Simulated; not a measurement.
Level of theory: DFT PBE, scalar-relativistic, plane waves, PAW. Cutoff 420 eV, Γ-centred meshes of about 0.25 Å⁻¹ or finer for metals and 0.3 Å⁻¹ for insulators (2π included), Gaussian smearing. No spin polarisation.

These are static total energies at zero pressure.

Two relaxed structures of Al2In3Sb2P:

A.

```
CELL_PARAMETERS angstrom
3.76769 0.00000 0.00000
-1.88385 3.26292 0.00000
0.00000 0.00000 15.76219
ATOMIC_POSITIONS crystal
Al 0.66667 0.33333 0.91273
Al 0.33333 0.66667 0.08727
In 0.66667 0.33333 0.64728
In 0.00000 0.00000 0.50000
In 0.33333 0.66667 0.35272
Sb 0.66667 0.33333 0.20913
Sb 0.33333 0.66667 0.79087
P 0.00000 0.00000 0.00000
```

B.

```
CELL_PARAMETERS angstrom
4.20402 0.00000 0.00000
0.00000 4.20402 0.00000
0.00000 0.00000 13.69041
ATOMIC_POSITIONS crystal
Al 0.50000 0.00000 0.90632
Al 0.00000 0.50000 0.09368
In 0.00000 0.50000 0.64817
In 0.50000 0.00000 0.35183
In 0.00000 0.00000 0.50000
Sb 0.50000 0.50000 0.78790
Sb 0.50000 0.50000 0.21210
P 0.00000 0.00000 0.00000
```

Task: Which would you expect to be lower, and how large is the difference?

Result: B is lower, by 79 meV/atom. A has space group P-3m1 (No. 164), 24.2 Å³/atom and no gap on its mesh; B has space group P-4m2 (No. 115), 30.2 Å³/atom and no gap. Counting P or Sb atoms around Al and In (for each partner element, those within 1.25 times its shortest distance or 1.15 times the sum of covalent radii, where it is the nearest in units of that sum or under 1.3; a plus sign parts groups by distance over the sum of covalent radii; the shortest distance is added where it exceeds 1.18 times the sum of covalent radii; a slash parts the counts of unlike sites), A has Al 6, In 3/6+6 from 5.1 Å and B has Al 4, In 2/8 from 4.9 Å. The lower one is the more open, so pressure narrows the difference. In A, Al has 3 P at 2.57 Å and 3 Sb at 2.90 Å; In on a site of symmetry 3m is surrounded by 3 Sb at 3.14 Å and 3 In at 3.18 Å; around Sb lie 3 Al at 2.90 Å and 3 In at 3.14 Å; P is surrounded by 6 Al at 2.57 Å; 1 more site not described. In B, around Al lie 2 P at 2.46 Å and 2 Sb at 2.65 Å; around In on a site of symmetry 2mm lie 2 Sb at 2.84 Å and 2 In at 2.92 Å; around Sb lie 2 Al at 2.65 Å and 2 In at 2.84 Å; P has 4 Al at 2.46 Å; 1 more site not described. Both come from trial cells of a structure search.

These runs have no spin–orbit coupling, which can matter for Sb. With atoms moved at random, A ended within 5 meV/atom of its own energy, in a cell of lower symmetry. With atoms moved at random, B ended within 5 meV/atom of its own energy, in a cell of lower symmetry.

Wall times, where recorded: PBE cell relaxation (2 runs, 8 atoms), 72 s to 2.8 min each on one thread; PBE phonon run, 19 min on 3 threads. They ran on Intel Xeon Platinum 8488C (Sapphire Rapids). Launch command of the longest: `dft run input.yaml --threads 3 --pin off --max-ram 7680MiB --backend cpu --events-out ev --progress --plain --runs-dir out`. The times give a sense of scale, and aren't a controlled comparison. The hosts were shared with other jobs. The program was a development build.
